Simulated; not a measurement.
The elements of this relaxed trial crystal are hidden behind letters.

```
lattice vectors (Å)
  -1.8464    1.8464    6.4394
   1.8464   -1.8464    6.4394
   1.8464    1.8464   -6.4394
fractional positions
X 0.6543 0.6543 0.0000
X 0.3457 0.3457 0.0000
Z 0.0000 0.0000 0.0000
Q 0.2500 0.7500 0.5000
Q 0.7500 0.2500 0.5000
```

Computed with DFT PBE, scalar-relativistic, plane waves, PAW. The final run on the 5-atom cell used 420 eV, a Γ-centred 12×12×12 mesh, 0.10 eV smearing and no spin polarisation.

```
Space group                                 : I4/mmm (No. 139)
Conventional cell                           : a = 3.693 Å, c = 12.879 Å
Volume per atom                             : 17.56 Å³
Density                                     : 6.47 g/cm³
Energy over the elements                    : −0.72 eV/atom
Gap on the 12×12×12 mesh of the 5-atom cell : 0 eV (a metal)
```

Energies are uncorrected and count from the elements' standard states at the same level.

**Question.** X is a p-block element of period 5, Z is a p-block element of period 4 and Q is a p-block element of period 2. Which elements are they?

**Answer.** X = Sn, Z = Ge, Q = O, so the formula is Sn2GeO2. Density times volume gives a mean mass of 6.47 × 17.56/1.6605 = 68.4 u per atom, and this set has 68.4 u. Sn is surrounded by 4 O at 2.22 Å and 4 Ge at 3.28 Å; around Ge lie 8 Sn at 3.28 Å, 4 Ge at 3.69 Å and 8 O at 3.71 Å; O is surrounded by 4 Sn at 2.22 Å, 4 O at 2.61 Å, 4 O at 3.69 Å and 4 Ge at 3.71 Å. Other sets within the hints have nearly the same mass, so mass alone doesn't settle it; this one was computed.

With its atoms moved at random it went lower on a coarse mesh, which no converged run confirmed.

Of two of the runs behind this (PBE cell relaxation; inputs of 5 atoms), the shorter took 42 s of wall time and the longer 3.1 min, on one thread of Intel Xeon at 2.7 GHz. Launch command: `dft run input.yaml --threads 1 --pin off --max-ram 2560MiB --backend cpu --events-out ev --progress --plain --runs-dir out`. The hosts were shared, so the times are rough. The program was a development build.
